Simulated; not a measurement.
# CuO (Pm-3m): settings compared

Aim: see how the results for CuO move with the level of theory and the settings. Levels: PBE, PBE+D3(BJ), PBE+D3(BJ)-ATM, PBE+D4. Tasks: relaxation of cell and atoms.

All numbers are computed with an electronic-structure code; they aren't measurements. Logs are shortened: lines on timing, memory, paths and dates and some standing lists are left out, and cuts for length are marked.

### 1 Starting point

The structure is cubic, space group Pm-3m (No. 221). Conventional cell: a = 2.553 Å, b = 2.553 Å, c = 2.553 Å, α = 90.00°, β = 90.00°, γ = 90.00°. Cu (site symmetry m-3m) has 8 O at 2.21 Å as nearest neighbours. Around O (site symmetry m-3m) lie 8 Cu at 2.21 Å.

Measurements of this composition are mostly on another form, of space group No. 15.

### 2 Relaxation of cell and atoms, PBE

input.yaml

```yaml
crystal:
  lattice:
    - [2.55255061, 0.0, 0.0]
    - [0.0, 2.55255061, 0.0]
    - [0.0, 0.0, 2.55255061]
  atoms:
    - { symbol: Cu, position: [0.0, 0.0, 0.0] }
    - { symbol: O, position: [0.5, 0.5, 0.5] }
hamiltonian:
  xc: pbe
  pseudopotentials: { kind: paw }
kpoints:
  mp_grid: { grid: [10, 10, 10] }
scf:
  occupations: { method: fermi_dirac, width: 0.05 }
output:
  forces: true
  stress: true
  eigenvalues: true
  write_density: true
  write_potential: true
  elf: true
  volumetric_format: npy
relax:
  f_tol: 0.01
  max_steps: 40
  cell: { stress_tol: 0.05 }
```

Potentials or basis: built-in PAW.

Run with:

```sh
$ dft run input.yaml --threads 2 --pin off --max-ram 5632MiB --backend cpu --events-out ev --progress --plain --runs-dir out
```

Log:

```text
Warning: RAYON_NUM_THREADS=2 ignored (pool sized by the plan → 2); use --threads N
Engine: dft, aarch64-unknown-linux-gnu
Pseudopotentials: kind: paw
Pseudopotential: Cu, paw, valence charge 19, recommended cutoff 420 eV (normal), Cu.paw
Pseudopotential: O, paw, valence charge 6, recommended cutoff 420 eV (normal), O.paw
Functional definition: PBE
  parameter kappa = 0.804
  parameter beta = 0.06672455060314922
  exchange = pbe_x(kappa = kappa, mu = beta*pi^2/3)
  correlation = pbe_c(beta = beta)
Crystal: 2 atoms, lattice volume = 16.631 Å³
Basis set: ecut = 420 eV, 341 PW (Γ), exchange–correlation on 36×36×36 points (8 copies of the dense FFT grid, shifted against one another)
Bands: 17, of which v1, the nominal top of the filled ones, is band 13 counted from 1 (12 counted from 0)
Symmetry: 48 space group operations
Space group: Pm-3m (ITA 221), of the structure as read, at distance tolerance 2.6e-5 Å
k-points: 56 of 1000
Non-local potential: Cu, projectors of the file, l = 0: 3, l = 1: 2, l = 2: 3, l = 3: 1
Non-local potential: O, projectors of the file, l = 0: 2, l = 1: 2, l = 2: 1
PAW form: soft (Blöchl's): semilocal exchange-correlation on the pseudo side does not see the compensation charge
PAW one-centre angular grid: Cu, 590 points (default); XC on 64 Gauss nodes
PAW one-centre angular grid: O, 110 points (default); XC on 64 Gauss nodes
Initial density: superposition of atomic densities (neutral atoms: chi_scale 0, normalization atom), corrected by the library's trained network
Initial wavefunctions: pseudopotential atomic-orbital guess
Functional: x = pbe(κ = 0.804, μ = 0.2195149727645171), c = pbe(β = 0.06672455060314922)
SCF iter   1: F=—  HF=-7189.905788 eV  |F-HF|=—  |Δ(HF+E_count)|=         —  Δρ=8.92e-3  dr2=1.02e-2  ethr=1.77e-3  ⟨swp⟩=5.2  Hψ=4058  notcnv=0
preconditioner: auto → none  [metal: Δε(μ)=0.032 eV  Ē_g=15.870 eV  σ=0.050 eV  W_gap=0.16  n_scr=6 (ndim 8)  ℏωp=37.5 eV  f_vac=0.000  D(μ)=2.75/eV (n_scr^D=32)  sad-step TF]
SCF iter   2: F=—  HF=-7189.905449 eV  |F-HF|=—  |Δ(HF+E_count)|=   3.39e-4  Δρ=5.22e-3  dr2=4.34e-3  ethr=4.08e-5  ⟨swp⟩=1.0  Hψ=1400  notcnv=0
SCF iter   3: F=—  HF=-7189.905036 eV  |F-HF|=—  |Δ(HF+E_count)|=   4.13e-4  Δρ=2.14e-3  dr2=4.50e-4  ethr=1.74e-5  ⟨swp⟩=1.0  Hψ=959  notcnv=0
SCF iter   4: F=—  HF=-7189.904898 eV  |F-HF|=—  |Δ(HF+E_count)|=   1.38e-4  Δρ=2.32e-4  dr2=2.04e-6  ethr=1.80e-6  ⟨swp⟩=2.1  Hψ=1343  notcnv=0
SCF iter   5: F=—  HF=-7189.904825 eV  |F-HF|=—  |Δ(HF+E_count)|=   7.29e-5  Δρ=4.88e-5  dr2=1.88e-7  ethr=8.15e-9  ⟨swp⟩=2.0  Hψ=1652  notcnv=0
SCF iter   6: F=-7189.904825 eV  HF=-7189.904825 eV  |F-HF|=9.38e-10  |Δ(HF+E_count)|=   2.59e-8  Δρ=4.29e-6  dr2=1.73e-9  ethr=4.00e-10  ⟨swp⟩=8.5  Hψ=6583  notcnv=0
SCF 1 converged in 6 iterations: F = -7189.904825 eV  dr2 = 1.73e-9
relax step   1: F+E_penalty+E_count = -7189.90482470 eV  Δ(F+E_penalty+E_count) = +0.000e0 eV  max|allowed force component| = 9.779e-30 eV/Å  Δτ_max = 0.0000 Å  P = +20.823 GPa  Ω = 16.631 Å³  (6 SCF iters, dr2 threshold 1.00e-7 eV, accepted)
Crystal: 2 atoms, lattice volume = 17.360 Å³
Initial density: handed on by an earlier stage of this run
Initial wavefunctions: those handed on with the density
iter 1 solved again at ethr=4.92e-5 eV; its pass at ethr=3.10e-3 eV (dr2=1.23e-2 eV) is discarded
SCF iter   1: F=—  HF=-7189.972575 eV  |F-HF|=—  |Δ(HF+E_count)|=         —  Δρ=9.49e-3  dr2=1.23e-2  ethr=4.92e-5  ⟨swp⟩=1.0  Hψ=5520  notcnv=0
preconditioner: auto → none  [metal: Δε(μ)=0.037 eV  Ē_g=15.409 eV  σ=0.050 eV  W_gap=0.18  n_scr=6 (ndim 8)  ℏωp=36.7 eV  f_vac=0.000  D(μ)=2.97/eV (n_scr^D=56)]
SCF iter   2: F=—  HF=-7189.970941 eV  |F-HF|=—  |Δ(HF+E_count)|=   1.63e-3  Δρ=3.41e-3  dr2=1.83e-3  ethr=4.92e-5  ⟨swp⟩=1.0  Hψ=952  notcnv=0
SCF iter   3: F=—  HF=-7189.970630 eV  |F-HF|=—  |Δ(HF+E_count)|=   3.12e-4  Δρ=8.21e-4  dr2=7.21e-5  ethr=7.31e-6  ⟨swp⟩=2.0  Hψ=1353  notcnv=0
SCF iter   4: F=—  HF=-7189.970510 eV  |F-HF|=—  |Δ(HF+E_count)|=   1.20e-4  Δρ=1.56e-4  dr2=1.68e-6  ethr=2.89e-7  ⟨swp⟩=2.1  Hψ=1296  notcnv=0
iter 5 did not close the SCF: its close was put off for the readings that it lacked (scf_convergence_deferred on its scf_iter line)
SCF iter   5: F=-7189.970511 eV  HF=-7189.970511 eV  |F-HF|=1.79e-8  |Δ(HF+E_count)|=   1.16e-6  Δρ=1.39e-5  dr2=9.70e-9  ethr=6.73e-9  ⟨swp⟩=2.2  Hψ=1403  notcnv=0
SCF iter   6: F=-7189.970511 eV  HF=-7189.970511 eV  |F-HF|=1.63e-10  |Δ(HF+E_count)|=   2.23e-9  Δρ=1.03e-6  dr2=1.04e-10  ethr=3.88e-11  ⟨swp⟩=4.8  Hψ=5161  notcnv=0
SCF 2 converged in 6 iterations: F = -7189.970511 eV  dr2 = 1.04e-10
[... 56 lines left out ...]
preconditioner: auto → none  [metal: Δε(μ)=0.040 eV  Ē_g=14.849 eV  σ=0.050 eV  W_gap=0.19  n_scr=6 (ndim 8)  ℏωp=35.8 eV  f_vac=0.000  D(μ)=3.15/eV (n_scr^D=56)]
SCF iter   2: F=—  HF=-7190.003752 eV  |F-HF|=—  |Δ(HF+E_count)|=   1.05e-4  Δρ=2.59e-5  dr2=1.12e-7  ethr=2.58e-9  ⟨swp⟩=2.4  Hψ=1334  notcnv=0
iter 3 did not close the SCF: its close was put off for the readings that it lacked (scf_convergence_deferred on its scf_iter line)
SCF iter   3: F=-7190.003752 eV  HF=-7190.003752 eV  |F-HF|=8.75e-9  |Δ(HF+E_count)|=   1.65e-8  Δρ=7.77e-6  dr2=6.12e-9  ethr=4.49e-10  ⟨swp⟩=2.2  Hψ=1371  notcnv=0
iter 4 did not close the SCF: its close was put off for the readings that it lacked (scf_convergence_deferred on its scf_iter line)
SCF iter   4: F=-7190.003752 eV  HF=-7190.003752 eV  |F-HF|=3.18e-11  |Δ(HF+E_count)|=   1.56e-9  Δρ=1.30e-6  dr2=7.47e-11  ethr=2.45e-11  ⟨swp⟩=2.0  Hψ=1300  notcnv=0
iter 5 did not close the SCF: its close was put off for the readings that it lacked (scf_convergence_deferred on its scf_iter line)
SCF iter   5: F=-7190.003752 eV  HF=-7190.003752 eV  |F-HF|=1.09e-11  |Δ(HF+E_count)|=  4.00e-11  Δρ=3.34e-7  dr2=2.10e-11  ethr=1.00e-12  ⟨swp⟩=1.2  Hψ=1029  notcnv=0
SCF iter   6: F=-7190.003752 eV  HF=-7190.003752 eV  |F-HF|=0.00e0  |Δ(HF+E_count)|=  2.73e-12  Δρ=3.20e-8  dr2=6.70e-14  ethr=1.00e-12  ⟨swp⟩=3.5  Hψ=3640  notcnv=0
SCF 7 converged in 6 iterations: F = -7190.003752 eV  dr2 = 6.70e-14
relax step   7: F+E_penalty+E_count = -7190.00375226 eV  Δ(F+E_penalty+E_count) = +2.948e-5 eV  max|allowed force component| = 2.597e-30 eV/Å  Δτ_max = 0.0000 Å  P = +0.002 GPa  Ω = 18.309 Å³  energy of the carried Pulay correction = -4.031e-4 eV  (6 SCF iters, accepted)
iter 1 solved again at ethr=1.54e-9 eV; its pass at ethr=3.10e-3 eV (dr2=3.84e-7 eV) is discarded
SCF iter   1: F=—  HF=-7190.004285 eV  |F-HF|=—  |Δ(HF+E_count)|=         —  Δρ=4.49e-5  dr2=6.59e-8  ethr=1.54e-9  ⟨swp⟩=3.5  Hψ=7133  notcnv=0
SCF iter   2: F=—  HF=-7190.004180 eV  |F-HF|=—  |Δ(HF+E_count)|=   1.05e-4  Δρ=2.05e-5  dr2=9.72e-9  ethr=2.64e-10  ⟨swp⟩=2.0  Hψ=1420  notcnv=0
SCF iter   3: F=—  HF=-7190.004180 eV  |F-HF|=—  |Δ(HF+E_count)|=   2.09e-8  Δρ=3.02e-6  dr2=2.34e-10  ethr=3.89e-11  ⟨swp⟩=2.0  Hψ=1392  notcnv=0
iter 4 did not close the SCF: its close was put off for the readings that it lacked (scf_convergence_deferred on its scf_iter line)
SCF iter   4: F=-7190.004180 eV  HF=-7190.004180 eV  |F-HF|=4.55e-12  |Δ(HF+E_count)|=  7.63e-10  Δρ=4.40e-7  dr2=1.56e-11  ethr=1.00e-12  ⟨swp⟩=2.0  Hψ=1423  notcnv=0
iter 5 did not close the SCF: its close was put off for the readings that it lacked (scf_convergence_deferred on its scf_iter line)
SCF iter   5: F=-7190.004180 eV  HF=-7190.004180 eV  |F-HF|=1.46e-11  |Δ(HF+E_count)|=  1.09e-11  Δρ=2.61e-7  dr2=6.87e-12  ethr=1.00e-12  ⟨swp⟩=1.0  Hψ=952  notcnv=0
SCF iter   6: F=-7190.004180 eV  HF=-7190.004180 eV  |F-HF|=9.09e-13  |Δ(HF+E_count)|=  3.64e-12  Δρ=3.02e-8  dr2=1.45e-13  ethr=1.00e-12  ⟨swp⟩=3.6  Hψ=3672  notcnv=0
SCF 8 converged in 6 iterations: F = -7190.004180 eV  dr2 = 1.45e-13
relax step   8: F+E_penalty+E_count = -7190.00418035 eV  Δ(F+E_penalty+E_count) = -4.281e-4 eV  max|allowed force component| = 2.465e-30 eV/Å  Δτ_max = 0.0000 Å  P = +0.011 GPa  Ω = 18.309 Å³  stress off target by 1.08e-2 GPa  SCF on the basis re-selected at this cell (its energy is not comparable with the rows above)  (6 SCF iters)
basis re-selected at this cell: Δ(F+E_penalty+E_count) = -4.281e-4 eV, ΔP = +0.008 GPa vs the last step (what re-selecting the basis moved, of the pressure what is left beyond the Pulay correction that the steps carried, after the strain that the cell walked since its last selection, with what the two solves' SCF thresholds leave and, on support functions, any second-order correction that the steps lacked; it is no measure of the basis error at this ecutwfc). This SCF's stress stands 1.08e-2 GPa from its target on what of the cell is left free (relax.cell.stress_tol is 5.00e-2 GPa) and its largest allowed force component is 2.47e-30 eV/Å (relax.f_tol is 1.00e-2 eV/Å): within both
SCF converged after 6 iterations
Free energy (F): -7190.004180 eV
Harris-Foulkes:  -7190.004180 eV  (|F-HF|=9.09e-13)
Internal energy: -7189.978236 eV  (E = F + TS)
E sigma→0 (E₀):  -7189.991208 eV
Entropy (-TS):   -0.025945 eV (-12.972 meV/atom)
Fermi energy:    13.520284 eV
--- Per-component energies (eV) ---
  E_band       = -378.896646
  E_kinetic    = 470.063719
  E_local      = -4493.268667  (includes V_loc(G=0)·N_el)
  E_nonlocal   = 445.090746
  E_hartree    = 1950.251603
  E_xc         = -161.071380
  E_vxc        = -206.751688  (∫ρ·V_xc dr)
  E_paw        = -1824.579521  (= ΣΔE_a)
  E_vpaw       = -494.536591  (= ΣTr[D̂ρ^β])
  E_aug_tail   = 0.002632  (compensation charges beyond the density's cutoff)
  E_ewald      = -3576.467368
  E_smearing   = -0.025945  (= −TS)
  E_closure    = 0.000000  (closes the sum)
  Σ components = -7190.004180   (vs F -7190.004180, Δ=0.00e0)
--- Forces (eV/Å), atoms counted from 1 ---
  atom   1  Cu     0.00000000    -0.00000000    -0.00000000
  atom   2  O      0.00000000     0.00000000     0.00000000
  max |Σ_I F_I| component: 5.06e-30 eV/Å
--- Stress (GPa, compression-positive) ---
        0.010821       0.000000      -0.000000
       -0.000000       0.010821      -0.000000
       -0.000000      -0.000000       0.010821
  P = ⅓ Tr σ = 0.0108 GPa (0.108 kbar)
--- Band table (eV; the first three rows and the last of 56) ---
  k-point 0: bands = ["-98.5381", "-55.9057", "-55.9057", "-55.9057", "-5.7330", "10.3119", "10.3119", "11.7053", "11.7053", "11.7053", "11.9668", "11.9668", "11.9668", "14.2096", "29.2176", "29.2176", "33.0412"]
  k-point 1: bands = ["-98.5378", "-55.9095", "-55.9054", "-55.9054", "-5.6347", "9.9658", "10.3359", "11.2914", "11.2914", "11.2956", "11.9723", "12.4193", "12.4193", "14.9801", "28.4027", "29.3233", "32.8981"]
  k-point 2: bands = ["-98.5370", "-55.9194", "-55.9046", "-55.9046", "-5.3631", "8.6788", "10.3993", "10.8439", "10.8439", "11.4022", "11.9867", "12.9720", "12.9720", "16.2592", "26.6678", "29.6395", "32.4691"]
  k-point 55: bands = ["-98.5294", "-55.9378", "-55.9378", "-55.9378", "-2.9376", "7.7042", "7.7042", "7.7042", "12.4204", "12.4204", "13.8326", "13.8326", "13.8326", "20.5173", "20.5173", "20.5173", "26.4250"]
--- Relaxed structure (6 steps of the walk, 6 accepted, 2 SCFs on fresh bases) ---
  F+E_penalty+E_count = -7190.00418035 eV   max|allowed force component| = 2.465e-30 eV/Å   (the final SCF, on the basis selected at the relaxed cell)
  cell:  # Å, volume = 18.3092 Å³
    - [2.635661437822257, -5.76775894803469e-34, 2.317134464340893e-34]
    - [-5.76775894803469e-34, 2.635661437822257, 6.419766481290786e-35]
    - [2.317134464340893e-34, 6.419766481290786e-35, 2.635661437822257]
  atoms:
    - { symbol: Cu, position: [4.14594043150159e-47, 1.1789249256472247e-36, -4.021529366771898e-87] }
    - { symbol: O, position: [0.5, 0.5, 0.5] }
```

It took 5.1 s on 2 threads of Arm Neoverse V2, shared host; peak memory 0.28 GiB.

Results:

```yaml
Free_energy: -7190.0042 eV
Relaxed_volume: 9.15 Å³/atom
Relaxed_cell: a = 2.636 Å, b = 2.636 Å, c = 2.636 Å, α = 90.00°, β = 90.00°, γ = 90.00°
Space_group_after_relaxing_to_0.05_Å: Pm-3m (No. 221)
Energy_gained_by_relaxing: 49.7 meV/atom
Ionic_steps: 8
Pressure_after_relaxing: 0.0 GPa
Band_gap_on_the_k_mesh: none (metal or under the smearing width)
```

The path:
```
step  energy change (eV)  largest force (eV/Å)  volume (Å³)
   1              0.0000                0.0000        16.63
   2             -0.0657                0.0000        17.36
   3             -0.0876                0.0000        18.11
   4             -0.0875                0.0000        18.22
   5             -0.0991                0.0000        18.22
   6             -0.0990                0.0000        18.30
   7             -0.0989                0.0000        18.31
   8             -0.0994                0.0000        18.31
```

Final structure:
```xyz
2
Lattice="2.6357 0.0000 0.0000 0.0000 2.6357 0.0000 0.0000 0.0000 2.6357" Properties=species:S:1:pos:R:3 pbc="T T T"
Cu    0.0000    0.0000    0.0000
O     1.3178    1.3178    1.3178
```

Levels at points of the mesh, in eV from the Fermi level:
```
              k point  band 9  band 10  band 11  band 12  band 13  band 14  band 15  band 16  band 17
   (0.00, 0.00, 0.00)   -1.81    -1.81    -1.55    -1.55    -1.55     0.69    15.70    15.70    19.52
  (0.00, 0.00, -0.50)   -2.95    -1.50    -1.10     0.41     0.41     6.40     7.82    17.59    17.59
 (0.00, -0.50, -0.50)   -2.07    -2.00    -2.00    -1.13    -0.88     5.18    11.29    11.29    17.09
(-0.50, -0.50, -0.50)   -1.10    -1.10     0.31     0.31     0.31     7.00     7.00     7.00    12.90
```

Caveat: the plane-wave basis is chosen anew once the cell has moved, so the energies of steps on either side of that aren't comparable; the pressure holds a Pulay correction of +0.7 GPa for the finite cutoff; an odd number of electrons without spin polarisation forces a metal; a magnetic or distorted state may lie lower; the run has no spin polarisation; semilocal functionals often make such compounds metallic where correlation or magnetic order opens a gap, which also shifts bond lengths.

### 3 Relaxation of cell and atoms, PBE+D3(BJ)

input.yaml, as its differences from that of step 2:

```diff
@@ -11,2 +11,3 @@
   pseudopotentials: { kind: paw }
+  dispersion: d3bj
 kpoints:
```

Potentials or basis: built-in PAW.

Run with:

```sh
$ dft run input.yaml --threads 2 --pin off --max-ram 5632MiB --backend cpu --events-out ev --progress --plain --runs-dir out
```

Run time: 4.5 s. Hardware: 2 threads of Arm Neoverse V2, shared host; peak memory 0.28 GiB.

Results (log left out):

- Free energy: -7190.6418 eV
- Relaxed volume: 8.87 Å³/atom
- Relaxed cell: a = 2.608 Å, b = 2.608 Å, c = 2.608 Å, α = 90.00°, β = 90.00°, γ = 90.00°
- Space group after relaxing (to 0.05 Å): Pm-3m (No. 221)
- Energy gained by relaxing: 22.6 meV/atom
- Ionic steps: 7
- Pressure after relaxing: 0.0 GPa
- Band gap on the k mesh: none (metal or under the smearing width)

Step by step:
| step | energy change (eV) | largest force (eV/Å) | volume (Å³) |
| --- | --- | --- | --- |
| 1 | 0.0000 | 0.0000 | 16.63 |
| 2 | -0.0292 | 0.0000 | 17.12 |
| 3 | -0.0385 | 0.0000 | 17.63 |
| 4 | -0.0384 | 0.0000 | 17.69 |
| 5 | -0.0452 | 0.0000 | 17.69 |
| 6 | -0.0450 | 0.0000 | 17.73 |
| 7 | -0.0452 | 0.0000 | 17.73 |

Final structure:
```cif
data_structure
_symmetry_space_group_name_H-M 'P 1'
_symmetry_Int_Tables_number 1
_cell_length_a 2.6076
_cell_length_b 2.6076
_cell_length_c 2.6076
_cell_angle_alpha 90.000
_cell_angle_beta 90.000
_cell_angle_gamma 90.000
_cell_volume 17.73
loop_
_atom_site_label
_atom_site_type_symbol
_atom_site_fract_x
_atom_site_fract_y
_atom_site_fract_z
_atom_site_occupancy
Cu1 Cu 0.00000 0.00000 0.00000 1
O1 O 0.50000 0.50000 0.50000 1
```

Levels at points of the mesh, in eV from the Fermi level:
```csv
k point,band 9,band 10,band 11,band 12,band 13,band 14,band 15,band 16,band 17
"(0.00, 0.00, 0.00)",-1.91,-1.91,-1.61,-1.61,-1.61,0.86,15.85,15.85,19.96
"(0.00, 0.00, -0.50)",-3.09,-1.55,-1.13,0.42,0.42,6.56,8.09,17.66,17.86
"(0.00, -0.50, -0.50)",-2.13,-2.08,-2.08,-1.16,-0.94,5.30,11.53,11.53,17.37
"(-0.50, -0.50, -0.50)",-1.13,-1.13,0.33,0.33,0.33,7.02,7.02,7.02,13.35
```

Caveat: the plane-wave basis is chosen anew once the cell has moved, so the energies of steps on either side of that aren't comparable; the pressure holds a Pulay correction of +0.8 GPa for the finite cutoff; an odd number of electrons without spin polarisation forces a metal; a magnetic or distorted state may lie lower; the run has no spin polarisation; semilocal functionals often make such compounds metallic where correlation or magnetic order opens a gap, which also shifts bond lengths; pairwise dispersion overbinds metals, which lowers pressure and volume. With open d or f shells a metallic result of PBE can be an artefact of self-interaction; +U or a hybrid may open a gap.

(Continued in part 2 of 2.)
